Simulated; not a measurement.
Property card for Mg₂ZnS₃

All numbers below come from an electronic-structure code, DFT PBE, scalar-relativistic, plane waves, PAW.

Settings: cutoff 420 eV, Γ-centred mesh 12×12×4 on the computed 6-atom cell, Gaussian smearing of 0.02 eV; no spin polarisation.

The structure is relaxed at this level of theory with its symmetry kept, and needn't be the ground state of this composition.

```yaml
crystal:
  lattice:
    - [3.67282, 0.00000, 0.00000]
    - [-1.83641, 3.18076, 0.00000]
    - [0.00000, 0.00000, 8.97719]
  atoms:
    - { symbol: Mg, position: [0.66667, 0.33333, 0.83141] }
    - { symbol: Mg, position: [0.33333, 0.66667, 0.16859] }
    - { symbol: Zn, position: [0.00000, 0.00000, 0.50000] }
    - { symbol: S, position: [0.33333, 0.66667, 0.66098] }
    - { symbol: S, position: [0.66667, 0.33333, 0.33902] }
    - { symbol: S, position: [0.00000, 0.00000, 0.00000] }
```

```json
{"Space group": "P-3m1 (No. 164)", "Volume per atom": "118.0 bohr³", "Formation energy from the elements' standard states (uncorrected)": "-1.120 eV/atom", "Kohn–Sham band gap": "1.57 eV", "Orbital (Löwdin) character of the top 1 eV of the valence band": "S 3p 94 %", "Orbital (Löwdin) character of the lowest 1 eV of the conduction band": "Zn 4s 42 %, Mg 3s 27 %, S 3p 16 %, unprojected 11 %", "Bader charge by site (e)": "Mg (2 in the cell) 1.67, Zn (1 in the cell) 0.98, S (2 in the cell) -1.32, S (1 in the cell) -1.67"}
```

The cell was found from a structure generator's guess, not taken from experiment. Kohn–Sham gaps at this level usually fall short of measured ones. Löwdin shares on free-atom orbitals overweight diffuse shells in the empty bands.

Wall times with 6 atoms in the input, where recorded: PBE cell relaxation, 54 s; PBE single point, 95 s. They ran on one thread of Arm Neoverse V1. Launch command: `dft run input.yaml --threads 1 --pin off --max-ram 2560MiB --backend cpu --events-out ev --progress --plain --runs-dir out`. The times give a sense of scale, and aren't a controlled comparison. The hosts were shared, so the times are rough. The program was a development build.
